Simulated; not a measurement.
# Si(111) with CH3 on 25 % of the top atoms and H on the rest: bands and core levels

What would XPS and angle-resolved spectra of Si(111) with CH3 on 25 % of the top atoms and H on the rest look like?

Program: an electronic-structure code. Level of theory: DFT, PBE, plane-wave PAW, default files, scalar-relativistic. Results are calculated unless marked as measured.

### Step 1. The starting structure

The cell holds 35 atoms: 10 H, 1 C and 24 Si. Its edges and angles: a = 7.679 Å, b = 7.679 Å, c = 24.694 Å, α = 90.0°, β = 90.0°, γ = 60.0°. It derives from Si. How the cell was made: terminated face; group: CH3; share of top atoms: 0.25; rest: H; oxygen in back bonds: 0; lower face: H. Regions: ad, 7 atoms (1 C and 6 H); L1, 4 atoms (4 Si); L2, 4 atoms (4 Si); L3, 4 atoms (4 Si); mid, 4 atoms (4 Si); rest, 12 atoms (8 Si and 4 H). Vacuum lies along c.

### Step 2. Relaxation

The cut or typed positions aren't at rest, and spectra shift with geometry, so the relaxation comes first. 12 atoms are held to stand for the bulk. A dipole correction cancels the field between unlike faces.

The input, input.yaml:

```yaml
crystal:
  lattice:
    - [7.6791796437, 0.0, 0.0]
    - [3.8395898218, 6.6503646517, 0.0]
    - [0.0, 0.0, 24.6937769138]
  atoms:
    - { symbol: H, position: [0.134128911, 0.0, 0.71652777] }
    - { symbol: H, position: [0.866673032, 0.133827248, 0.71652777] }
    - { symbol: H, position: [0.00050028, 0.866172752, 0.71652777] }
    - { symbol: C, position: [0.0, 0.0, 0.701949199] }
    - { symbol: H, position: [0.5, 0.0, 0.683725984] }
    - { symbol: H, position: [0.0, 0.5, 0.683725984] }
    - { symbol: H, position: [0.5, 0.5, 0.683725984] }
    - { symbol: Si, position: [0.0, 0.0, 0.628246419] }
    - { symbol: Si, position: [0.5, 0.0, 0.628246419] }
    - { symbol: Si, position: [0.0, 0.5, 0.628246419] }
    - { symbol: Si, position: [0.5, 0.5, 0.628246419] }
    - { symbol: Si, position: [0.833333333, 0.333333333, 0.596507532] }
    - { symbol: Si, position: [0.333333333, 0.333333333, 0.596507532] }
    - { symbol: Si, position: [0.833333333, 0.833333333, 0.596507532] }
    - { symbol: Si, position: [0.333333333, 0.833333333, 0.596507532] }
    - { symbol: Si, position: [0.833333333, 0.333333333, 0.501290872] }
    - { symbol: Si, position: [0.333333333, 0.333333333, 0.501290872] }
    - { symbol: Si, position: [0.833333333, 0.833333333, 0.501290872] }
    - { symbol: Si, position: [0.333333333, 0.833333333, 0.501290872] }
    - { symbol: Si, position: [0.166666667, 0.166666667, 0.469551985] }
    - { symbol: Si, position: [0.666666667, 0.166666667, 0.469551985] }
    - { symbol: Si, position: [0.166666667, 0.666666667, 0.469551985] }
    - { symbol: Si, position: [0.666666667, 0.666666667, 0.469551985] }
    - { symbol: Si, position: [0.166666667, 0.166666667, 0.374335324] }
    - { symbol: Si, position: [0.666666667, 0.166666667, 0.374335324] }
    - { symbol: Si, position: [0.166666667, 0.666666667, 0.374335324] }
    - { symbol: Si, position: [0.666666667, 0.666666667, 0.374335324] }
    - { symbol: Si, position: [0.0, 0.0, 0.342596438] }
    - { symbol: Si, position: [0.5, 0.0, 0.342596438] }
    - { symbol: Si, position: [0.0, 0.5, 0.342596438] }
    - { symbol: Si, position: [0.5, 0.5, 0.342596438] }
    - { symbol: H, position: [0.0, 0.0, 0.28347223] }
    - { symbol: H, position: [0.5, 0.0, 0.28347223] }
    - { symbol: H, position: [0.0, 0.5, 0.28347223] }
    - { symbol: H, position: [0.5, 0.5, 0.28347223] }
kpoints:
  mp_grid: { grid: [3, 3, 1] }
scf:
  occupations: { method: fermi_dirac, width: 0.02 }
  n_extra_bands: 25
hamiltonian:
  xc: pbe
  pseudopotentials: { kind: paw }
output:
  forces: true
  write_potential: true
  volumetric_format: []
efield:
  axis: 3
  dipole_correction: true
relax:
  f_tol: 0.03
  max_steps: 70
  constraints: [{ sites: [23, 24, 25, 26, 27, 28, 29, 30, 31, 32, 33, 34] }]
```

Launch:

```sh
dft run input.yaml --threads 4 --pin off --max-ram 11264MiB --backend cpu --events-out ev --progress --plain --runs-dir out
```

Numbers of over 12 decimals in the logs are rounded to 6 here.

The program printed:

```text
scf.n_extra_bands = 25 over 55 filled bands (N_el = 110.0): the run solves 80 bands
Engine: dft, aarch64-unknown-linux-gnu
Pseudopotentials: kind: paw
Pseudopotential: H, paw, valence charge 1, recommended cutoff 420 eV (normal), H.paw
Pseudopotential: C, paw, valence charge 4, recommended cutoff 420 eV (normal), C.paw
Pseudopotential: Si, paw, valence charge 4, recommended cutoff 420 eV (normal), Si.paw
Functional definition: PBE
  parameter kappa = 0.804
  parameter beta = 0.066725
  exchange = pbe_x(kappa = kappa, mu = beta*pi^2/3)
  correlation = pbe_c(beta = beta)
Crystal: 35 atoms, lattice volume = 1261.095 Å³
Basis set: ecut = 420 eV, 24641 PW (Γ), exchange–correlation on 108×108×360 points (8 copies of the dense FFT grid, shifted against one another)
Bands: 80, of which v1, the nominal top of the filled ones, is band 55 counted from 1 (54 counted from 0)
Symmetry: 1 space group operations
Space group: P1 (ITA 1), of the structure as read, at distance tolerance 1.1e-4 Å
k-points: 5 of 9 (time reversal used)
Non-local potential: H, projectors of the file, l = 0: 2, l = 1: 1
Non-local potential: C, projectors of the file, l = 0: 2, l = 1: 2, l = 2: 1
Non-local potential: Si, projectors of the file, l = 0: 2, l = 1: 2, l = 2: 2
PAW form: soft (Blöchl's): semilocal exchange-correlation on the pseudo side does not see the compensation charge
PAW one-centre angular grid: H, 110 points (default); XC on 64 Gauss nodes
PAW one-centre angular grid: C, 110 points (default); XC on 64 Gauss nodes
PAW one-centre angular grid: Si, 110 points (default); XC on 64 Gauss nodes
Initial density: superposition of atomic densities (neutral atoms: chi_scale 0, normalization atom), corrected by the library's trained network
Initial wavefunctions: pseudopotential atomic-orbital guess
Functional: x = pbe(κ = 0.804, μ = 0.219515), c = pbe(β = 0.066725)
SCF iter   1: F=—  HF=-15668.511235 eV  |F-HF|=—  |Δ(HF+E_count)|=         —  Δρ=2.36e-3  dr2=7.40e-1  ethr=1.77e-3  p=0.148 e·Å  D=2.13e-2 V/Å  ΔV_dip=-0.53 eV  dr2_dipole=2.38e-3  V_vac-E_F(+/−)=3.25/3.77 eV  ⟨swp⟩=11.4  Hψ=2597  notcnv=0  defer=21
efield: sawtooth ramp at fractional position 0.9500 (placed from the atoms, in the widest stretch of the axis that holds none; the zero of the levels goes with the place), width 0.1000; the density the first Hamiltonian is built on has a dipole p = 0.148 e·Å; the dipole correction subtracts the counter field D = 2.13e-2 V/Å, which shifts the + side's vacuum level by -0.53 eV against the − side's; the planar-averaged density in the ramp window peaks in size at 4.4e-5 e/Å³
preconditioner: auto → Resta (q_TF=auto, 1.817 Å⁻¹)  ε∞=2.8  [insulator: Δε(μ)=1.121 eV  Ē_g=8.231 eV  σ=0.020 eV  W_gap=1.00  n_scr=134 (ndim 8)  ℏωp=11.0 eV  f_vac=0.511  D(μ)=0.00/eV (n_scr^D=0)  ε∞_Penn≈2.8  vacuum switching on, ρ_ref=4.9e-3 e/Å³]
SCF iter   2: F=—  HF=-15668.402537 eV  |F-HF|=—  |Δ(HF+E_count)|=   1.09e-1  Δρ=1.06e-3  dr2=5.20e-2  ethr=6.73e-4  p=0.114 e·Å  D=1.63e-2 V/Å  ΔV_dip=-0.40 eV  dr2_dipole=4.15e-4  V_vac-E_F(+/−)=3.76/4.16 eV  ⟨swp⟩=4.0  Hψ=613  notcnv=0  defer=91
SCF iter   3: F=—  HF=-15668.396565 eV  |F-HF|=—  |Δ(HF+E_count)|=   5.97e-3  Δρ=4.20e-4  dr2=4.12e-3  ethr=4.73e-5  p=0.124 e·Å  D=1.78e-2 V/Å  ΔV_dip=-0.44 eV  dr2_dipole=6.45e-5  V_vac-E_F(+/−)=3.68/4.12 eV  ⟨swp⟩=3.0  Hψ=522  notcnv=0  defer=91
SCF iter   4: F=—  HF=-15668.398008 eV  |F-HF|=—  |Δ(HF+E_count)|=   1.44e-3  Δρ=2.14e-4  dr2=3.54e-3  ethr=3.75e-6  p=0.108 e·Å  D=1.55e-2 V/Å  ΔV_dip=-0.38 eV  dr2_dipole=1.42e-3  V_vac-E_F(+/−)=3.74/4.12 eV  ⟨swp⟩=2.0  Hψ=705  notcnv=0  defer=91
SCF iter   5: F=—  HF=-15668.397546 eV  |F-HF|=—  |Δ(HF+E_count)|=   4.61e-4  Δρ=7.15e-5  dr2=1.67e-4  ethr=3.22e-6  p=0.126 e·Å  D=1.81e-2 V/Å  ΔV_dip=-0.45 eV  dr2_dipole=5.20e-5  V_vac-E_F(+/−)=3.72/4.16 eV  ⟨swp⟩=1.8  Hψ=416  notcnv=0  defer=91
SCF iter   6: F=-15668.397538 eV  HF=-15668.397537 eV  |F-HF|=1.19e-6  |Δ(HF+E_count)|=   9.65e-6  Δρ=2.57e-5  dr2=1.17e-5  ethr=2.05e-8  p=0.123 e·Å  D=1.76e-2 V/Å  ΔV_dip=-0.43 eV  dr2_dipole=1.86e-6  V_vac-E_F(+/−)=3.73/4.16 eV  ⟨swp⟩=11.0  Hψ=3513  notcnv=0
SCF 1 converged in 6 iterations: F = -15668.397538 eV  dr2 = 1.17e-5
  greatest PAW one-centre occupation: 0.660 electrons in one spin orbital (limit 2), on the C atom at site 3 (counted from 0), in its partial waves of l = 0
relax step   1: F+E_penalty+E_count = -15668.39753800 eV  Δ(F+E_penalty+E_count) = +0.000e0 eV  max|allowed force component| = 2.956e0 eV/Å  Δτ_max = 0.0000 Å  (6 SCF iters, dr2 threshold 2.25e-5 eV, accepted)
Initial density: handed on by an earlier stage of this run
Initial wavefunctions: those handed on with the density
iter 1 solved again at ethr=3.80e-4 eV; its pass at ethr=3.10e-3 eV (dr2=4.18e-1 eV) is discarded
SCF iter   1: F=—  HF=-15669.039697 eV  |F-HF|=—  |Δ(HF+E_count)|=         —  Δρ=7.55e-3  dr2=4.37e-1  ethr=3.80e-4  p=0.123 e·Å  D=1.76e-2 V/Å  ΔV_dip=-0.43 eV  dr2_dipole=1.59e-3  V_vac-E_F(+/−)=3.70/4.13 eV  ⟨swp⟩=1.0  Hψ=1521  notcnv=0  defer=86
efield: sawtooth ramp at fractional position 0.9500 (handed on by an earlier solve), width 0.1000; the density the first Hamiltonian is built on has a dipole p = 0.123 e·Å; the dipole correction subtracts the counter field D = 1.76e-2 V/Å, which shifts the + side's vacuum level by -0.43 eV against the − side's; the planar-averaged density in the ramp window peaks in size at 1.8e-6 e/Å³
preconditioner: auto → Resta (q_TF=auto, 1.817 Å⁻¹)  ε∞=2.8  [insulator: Δε(μ)=1.092 eV  Ē_g=8.167 eV  σ=0.020 eV  W_gap=1.00  n_scr=134 (ndim 8)  ℏωp=11.0 eV  f_vac=0.503  D(μ)=0.00/eV (n_scr^D=0)  ε∞_Penn≈2.8  vacuum switching on, ρ_ref=4.8e-3 e/Å³]
SCF iter   2: F=—  HF=-15668.948479 eV  |F-HF|=—  |Δ(HF+E_count)|=   9.12e-2  Δρ=3.45e-3  dr2=7.19e-2  ethr=3.80e-4  p=0.092 e·Å  D=1.31e-2 V/Å  ΔV_dip=-0.32 eV  dr2_dipole=3.27e-4  V_vac-E_F(+/−)=3.81/4.13 eV  ⟨swp⟩=2.2  Hψ=519  notcnv=0  defer=86
SCF iter   3: F=—  HF=-15668.940427 eV  |F-HF|=—  |Δ(HF+E_count)|=   8.05e-3  Δρ=7.17e-4  dr2=5.78e-3  ethr=6.53e-5  p=0.077 e·Å  D=1.10e-2 V/Å  ΔV_dip=-0.27 eV  dr2_dipole=6.95e-4  V_vac-E_F(+/−)=3.85/4.12 eV  ⟨swp⟩=3.0  Hψ=717  notcnv=0  defer=91
SCF iter   4: F=—  HF=-15668.939754 eV  |F-HF|=—  |Δ(HF+E_count)|=   6.73e-4  Δρ=2.15e-4  dr2=1.27e-3  ethr=5.25e-6  p=0.100 e·Å  D=1.43e-2 V/Å  ΔV_dip=-0.35 eV  dr2_dipole=2.89e-4  V_vac-E_F(+/−)=3.79/4.14 eV  ⟨swp⟩=2.0  Hψ=718  notcnv=0  defer=91
[...]
SCF iter   3: F=—  HF=-15669.072656 eV  |F-HF|=—  |Δ(HF+E_count)|=   1.06e-7  Δρ=5.61e-6  dr2=7.03e-7  ethr=1.08e-9  p=0.071 e·Å  D=1.02e-2 V/Å  ΔV_dip=-0.25 eV  dr2_dipole=2.19e-7  V_vac-E_F(+/−)=3.87/4.12 eV  ⟨swp⟩=2.0  Hψ=413  notcnv=0  defer=91
SCF iter   4: F=-15669.072656 eV  HF=-15669.072656 eV  |F-HF|=3.59e-9  |Δ(HF+E_count)|=   1.95e-8  Δρ=6.61e-7  dr2=1.36e-8  ethr=9.09e-11  p=0.071 e·Å  D=1.02e-2 V/Å  ΔV_dip=-0.25 eV  dr2_dipole=6.37e-10  V_vac-E_F(+/−)=3.87/4.12 eV  ⟨swp⟩=8.0  Hψ=2690  notcnv=0
SCF 9 converged in 4 iterations: F = -15669.072656 eV  dr2 = 1.36e-8
relax step   9: F+E_penalty+E_count = -15669.07265610 eV  Δ(F+E_penalty+E_count) = -1.597e-6 eV  max|allowed force component| = 1.637e-2 eV/Å  Δτ_max = 0.0000 Å  (4 SCF iters, accepted)
NSCF: frozen V_eff on 5 k-points
the band table was solved once a step of the walk had ended and its energy, with any forces and stress, was formed, with the checks that follow a solve (2754 applications of the Hamiltonian). They found nothing against the state; the energy, forces and stress were not computed again (output.eigenvalues in the input reference)
WARN: The output density's exchange-correlation potential varies sharply where the density is thin. Do not read a vacuum level from v_tot or v_xc, or from such a field of the output density. On a cell that repeats whose density bears no net charge and no dipole along the vacuum's axis use v_es (v_loc + v_h of the components); under efield.dipole_correction with no amplitude use v_es + v_field, which holds any externa [...]
SCF converged after 4 iterations
Free energy (F): -15669.072656 eV
Harris-Foulkes:  -15669.072656 eV  (|F-HF|=3.59e-9)
Internal energy: -15669.072656 eV  (E = F + TS)
E sigma→0 (E₀):  -15669.072656 eV
Fermi energy:    0.280729 eV
Dipole field:    D = 0.010170 V/Å  (p = 0.070877 e·Å, saw-weighted, corrected)
Work function:   Φ+ = 3.8730 eV   Φ− = 4.1241 eV
Levels:          The Fermi level and band energies are counted from a zero that moves with the ramp; work functions are not
--- Per-component energies (eV) ---
  E_band       = -588.399569
  E_kinetic    = 1195.712946
  E_local      = -29199.271852  (includes V_loc(G=0)·N_el)
  E_nonlocal   = 667.087566
  E_hartree    = 14058.270484
  E_xc         = -1460.470772
  E_vxc        = -1294.202632  (∫ρ·V_xc dr)
  E_paw        = -12413.046535  (= ΣΔE_a)
  E_vpaw       = -74.292634  (= ΣTr[D̂ρ^β])
  E_aug_tail   = -0.012608  (compensation charges beyond the density's cutoff)
  E_efield     = 0.000360  (sawtooth field / dipole correction)
  E_vefield    = 0.031337  (∫n·V_field dr)
  E_ewald      = 11482.657755
  E_smearing   = -0.000000  (= −TS)
  E_closure    = 0.000000  (closes the sum)
  Σ components = -15669.072656   (vs F -15669.072656, Δ=0.00e0)
--- Forces (eV/Å), atoms counted from 1 ---
  atom   1  H     -0.01504674    -0.00689109     0.00065973
  atom   2  H      0.01358736    -0.00968759     0.00053856
  atom   3  H      0.00142309     0.01637421     0.00064358
  atom   4  C      0.00008438     0.00024840    -0.01456449
  atom   5  H     -0.00020856     0.00093054     0.00167976
  atom   6  H      0.00089767    -0.00026700     0.00168031
  atom   7  H     -0.00066871    -0.00067316     0.00168243
  atom   8  Si    -0.00009924    -0.00002680     0.01307327
  atom   9  Si     0.00075909    -0.00008418    -0.00174380
  atom  10  Si    -0.00043106    -0.00062669    -0.00171844
  atom  11  Si    -0.00035195     0.00073030    -0.00172200
  atom  12  Si    -0.00053412    -0.00086632    -0.00021992
  atom  13  Si    -0.00000302     0.00000173     0.00002108
  atom  14  Si     0.00104265    -0.00002856    -0.00033343
  atom  15  Si    -0.00048888     0.00089981    -0.00020063
  atom  16  Si    -0.00016875     0.00126502    -0.00112247
  atom  17  Si    -0.00001143     0.00000108    -0.00007144
  atom  18  Si    -0.00102504    -0.00080105    -0.00110133
  atom  19  Si     0.00120195    -0.00047721    -0.00112652
  atom  20  Si    -0.00014320    -0.00029038     0.00049934
  atom  21  Si     0.00032331     0.00000121     0.00049333
  atom  22  Si    -0.00017583     0.00027601     0.00050430
  atom  23  Si    -0.00000085     0.00001138    -0.00084279
  atom  24  Si    -0.00087397    -0.00077941    -0.07993403
  atom  25  Si     0.00113281    -0.00038159    -0.07991069
  atom  26  Si    -0.00024933     0.00115080    -0.07992230
  atom  27  Si     0.00003219    -0.00000972    -0.05093829
  atom  28  Si    -0.00000191     0.00000216     0.84933374
  atom  29  Si    -0.00009069    -0.00001546     0.85081127
  atom  30  Si     0.00002484     0.00008612     0.85079413
  atom  31  Si     0.00005517    -0.00006663     0.85081925
  atom  32  H      0.00000271    -0.00000173    -0.77695904
  atom  33  H      0.00006423    -0.00032326    -0.77695170
  atom  34  H     -0.00030594     0.00010541    -0.77695369
  atom  35  H      0.00025072     0.00021442    -0.77695102
  max |Σ_I F_I| component: 5.40e-5 eV/Å
--- Band table (eV; the first three rows and the last of 5) ---
  k-point 0: bands = [... 51 lower, -0.7165, -0.7165, -0.2759, -0.2759, 0.8416, 0.8416, 0.8565, 1.3791, ... 21 higher]
  k-point 1: bands = [... 51 lower, -1.5110, -1.3130, -1.2136, -0.6750, 0.9910, 1.6036, 1.6993, 1.7479, ... 21 higher]
  k-point 2: bands = [... 51 lower, -1.5110, -1.3130, -1.2136, -0.6750, 0.9910, 1.6036, 1.6993, 1.7478, ... 21 higher]
  k-point 4: bands = [... 51 lower, -2.1426, -1.4646, -1.4533, -1.4316, 2.0922, 2.2619, 2.2944, 2.2983, ... 21 higher]
--- Relaxed structure (9 steps of the walk, 9 accepted, 0 SCFs on fresh bases) ---
  F+E_penalty+E_count = -15669.07265610 eV   max|allowed force component| = 1.637e-2 eV/Å
  atoms:
    - { symbol: H, position: [0.079898, 0.074880, 0.724220] }
    - { symbol: H, position: [0.845250, 0.079877, 0.724225] }
    - { symbol: H, position: [0.074905, 0.845229, 0.724222] }
    - { symbol: C, position: [1.3667368861815386e-5, -5.130954386328776e-6, 0.708678] }
    - { symbol: H, position: [0.499674, 0.00056219, 0.689829] }
    - { symbol: H, position: [0.000568296, 0.499757, 0.689829] }
    - { symbol: H, position: [0.499759, 0.499679, 0.689829] }
    - { symbol: Si, position: [5.685172896881826e-6, -2.386549504262179e-6, 0.631654] }
    - { symbol: Si, position: [0.500195, -0.000567077, 0.628805] }
    - { symbol: Si, position: [-0.000563874, 0.500371, 0.628805] }
    - { symbol: Si, position: [0.500376, 0.500192, 0.628805] }
    - { symbol: Si, position: [0.834548, 0.331088, 0.598018] }
    - { symbol: Si, position: [0.333336, 0.333332, 0.597883] }
    - { symbol: Si, position: [0.834367, 0.834544, 0.598019] }
    - { symbol: Si, position: [0.331095, 0.834362, 0.598017] }
    - { symbol: Si, position: [0.833513, 0.333011, 0.502356] }
    - { symbol: Si, position: [0.333335, 0.333333, 0.502234] }
    - { symbol: Si, position: [0.833478, 0.833512, 0.502356] }
    - { symbol: Si, position: [0.333013, 0.833476, 0.502355] }
    - { symbol: Si, position: [0.166654, 0.166632, 0.469912] }
    - { symbol: Si, position: [0.666715, 0.166653, 0.469912] }
    - { symbol: Si, position: [0.166634, 0.666713, 0.469912] }
    - { symbol: Si, position: [0.666669, 0.666666, 0.470063] }
    - { symbol: Si, position: [0.166667, 0.166666667, 0.374335324] }
    - { symbol: Si, position: [0.666667, 0.166666667, 0.374335324] }
    - { symbol: Si, position: [0.166666667, 0.666666667, 0.374335324] }
    - { symbol: Si, position: [0.666666667, 0.666666667, 0.374335324] }
    - { symbol: Si, position: [0.0, 0.0, 0.342596438] }
    - { symbol: Si, position: [0.5, 0.0, 0.342596438] }
    - { symbol: Si, position: [0.0, 0.5, 0.342596438] }
    - { symbol: Si, position: [0.5, 0.5, 0.342596438] }
    - { symbol: H, position: [0.0, 0.0, 0.28347223] }
    - { symbol: H, position: [0.5, 0.0, 0.28347223] }
    - { symbol: H, position: [0.0, 0.5, 0.28347223] }
    - { symbol: H, position: [0.5, 0.5, 0.28347223] }
```

Run time: 1.8 min. Hardware: 4 threads of Arm Neoverse V2, shared host; peak memory 2.2 GiB; 6.9 min of CPU time.

Relaxation path:

```tsv
step	energy less that of the first step (eV)	largest force component (eV/Å)
1	0.0000	2.9564
2	-0.5421	1.1357
3	-0.6498	0.6950
4	-0.6723	0.1733
5	-0.6743	0.0133
6	-0.6743	0.0119
7	-0.6748	0.0757
8	-0.6751	0.0167
9	-0.6751	0.0164
```

The atoms that moved most (Å):

```tsv
atom	dx	dy	dz	length
H2	-0.372	-0.359	0.190	0.550
H1	-0.129	0.498	0.190	0.548
H3	0.491	-0.139	0.190	0.545
C4	0.000	0.000	0.166	0.166
H6	0.003	-0.002	0.151	0.151
H5	0.000	0.004	0.151	0.151
H7	-0.003	-0.002	0.151	0.151
Si8	0.000	0.000	0.084	0.084
```

This step gave:

```
free energy                                                         : -15669.0727 eV
Fermi energy                                                        : 0.2807 eV
symmetry operations                                                 : 1
gap on the k-mesh                                                   : 1.118 eV
ionisation potential, upper face                                    : 4.430 eV
upper vacuum level less the lowest empty level (Kohn–Sham affinity) : 3.312 eV
ionisation potential, lower face                                    : 4.681 eV
```

The relaxation ends 19 meV an atom lower, with a largest force component of 0.016 eV/Å on the free atoms.

[end of part 1 of 3]

[Logs are printed without paths, hosts, clocks, repeated set-up lines and the standing remarks that a program may print on its own settings, such as how far it seeks lower states.]

[Hosts, paths, dates, database ids (printed as entryN), source tags and the programs' standing remarks are cut or masked in the printed files.]

[Maps of the electrostatic potential energy from the program leave out the sawtooth potential of an applied field or a dipole correction, so their vacuum need not be flat; work functions include it.]
